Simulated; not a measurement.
A set of 12 reactions (hydrogen abstraction), with CCSD(T)/CBS values in kJ/mol:

```csv
reaction,ΔE
`F[SiH2]O[SiH3]` + `F[C](F)F`• → `F[SiH2]O[SiH2]`• + `FC(F)F`,-64.2
`[F][GaH][Br]` + `[CH3]`• → `[F][Ga][Br]`• + CH₄,-117.5
`N#C[SiH](F)F` + `[CH3]`• → `N#C[Si](F)F`• + CH₄,-35.4
`[OH][GeH3]` + `[SiH3]`• → `[OH][GeH2]`• + SiH₄,-27.1
`[OH][GaH][Cl]` + `[CH3]`• → `[OH][Ga][Cl]`• + CH₄,-106.0
`F[SiH2]O[SiH3]` + F• → `F[SiH2]O[SiH2]`• + H–F,-181.2
CH₄ + H• → `[CH3]`• + H₂,12.4
`[F][GaH][Br]` + `[OH]`• → `[F][Ga][Br]`• + H₂O,-174.8
`[NH2][AlH][Br]` + `[OH]`• → `[NH2][Al][Br]`• + H₂O,-154.1
`[OH][GaH][Cl]` + Cl• → `[OH][Ga][Cl]`• + HCl,-84.3
`C[NH][GeH]([F])[F]` + Cl• → `C[NH][Ge]([F])[F]`• + HCl,-67.8
`F[SiH2][SiH2]Cl` + `[OH]`• → `F[SiH][SiH2]Cl`• + H₂O,-126.4
```

Program: an electronic-structure code. Geometries: PBE0-D4/def2-TZVP. ΔE: electronic, gas phase. CBS: MP2 limit from def2 TZ/QZ plus the TZ coupled-cluster correction, frozen cores. Small cases extrapolate CCSD(T) itself. DFT in def2-TZVPP. B3LYP here is the variant with VWN-RPA as its local correlation; programs differ in this. Open shells (•) are unrestricted, without spin–orbit coupling. Spin–orbit coupling would lower the free atoms: a little for Cl, F. For Br, Ga, Ge outer-core shells are correlated without core-valence functions, so the limit isn't a true one: a few kJ/mol of doubt a bond, and 10 to 20 or more in all where bonds break to atoms. Scalar relativity is left out up to krypton. Each species was taken in one conformer, which may not be the lowest.

(1) Give the mean, mean absolute and largest difference (level minus CCSD(T)/CBS, kJ/mol) for: PBE-D4, r2SCAN-D4, PBE0-D4, B3LYP-D4, B2PLYP, r2SCAN, PBE0, HF/def2-TZVPP, SCS-MP2/def2-TZVPP, CCSD/def2-TZVPP, CCSD(T)/def2-TZVPP, SCS-MP2/def2-QZVPP, HF/CBS(def2), MP2/CBS(def2). (An estimate is asked.)

The largest T1 diagnostic in the set is 0.016, for `N#C[Si](F)F`• (customary mark 0.045).

CCSD(T)/CBS is a level of theory with its own doubt, and the functionals carry their triple-zeta basis error, so these figures describe this set and don't rank the functionals.

## Answers

(1) The calculation gave: 
```json
{"level": "PBE-D4", "mean": "-19.9", "mean absolute": "21.7", "largest": "-47.4"}
{"level": "r2SCAN-D4", "mean": "-6.5", "mean absolute": "7.8", "largest": "-31.6"}
{"level": "PBE0-D4", "mean": "-6.8", "mean absolute": "8.4", "largest": "-22.0"}
{"level": "B3LYP-D4", "mean": "-6.0", "mean absolute": "9.8", "largest": "-22.0"}
{"level": "B2PLYP", "mean": "-3.4", "mean absolute": "6.7", "largest": "-12.7"}
{"level": "r2SCAN", "mean": "-6.6", "mean absolute": "8.0", "largest": "-31.8"}
{"level": "PBE0", "mean": "-7.2", "mean absolute": "8.8", "largest": "-22.6"}
{"level": "HF/def2-TZVPP", "mean": "42.5", "mean absolute": "43.5", "largest": "105.6"}
{"level": "SCS-MP2/def2-TZVPP", "mean": "1.0", "mean absolute": "3.8", "largest": "9.9"}
{"level": "CCSD/def2-TZVPP", "mean": "7.7", "mean absolute": "8.5", "largest": "18.9"}
{"level": "CCSD(T)/def2-TZVPP", "mean": "3.2", "mean absolute": "4.3", "largest": "11.6"}
{"level": "SCS-MP2/def2-QZVPP", "mean": "-1.0", "mean absolute": "3.2", "largest": "6.7"}
{"level": "HF/CBS(def2)", "mean": "41.9", "mean absolute": "42.9", "largest": "104.0"}
{"level": "MP2/CBS(def2)", "mean": "-11.4", "mean absolute": "14.4", "largest": "-28.7"}
```

Wall times of runs on species here (2 to 10 atoms): PBE-D4/def2-TZVPP single point (27 runs), 0.1 to 8 s each on 2 to 4 threads; B3LYP-D4/def2-TZVPP single point (27 runs), 0.1 to 18 s each on 2 to 4 threads; r2SCAN-D4/def2-TZVPP single point (27 runs), 0.2 to 17 s each on 2 to 4 threads; CCSD(T)/def2-QZVPP single point (16 runs), 0.15 s to 2.7 min each on 2 to 4 threads, plus one NVIDIA H100 GPU for 5 of the runs; PBE0-D4/def2-TZVP relaxation (27 runs), 0.15 s to 1.9 min each on 2 to 4 threads; PBE0-D4/def2-TZVP vibrational analysis (26 runs), 0.15 s to 9.2 min each on 2 to 4 threads. They ran on various AMD EPYC, Arm Neoverse and Intel Xeon processors (where recorded). Some hosts and some GPUs were shared, and the program was a development build.
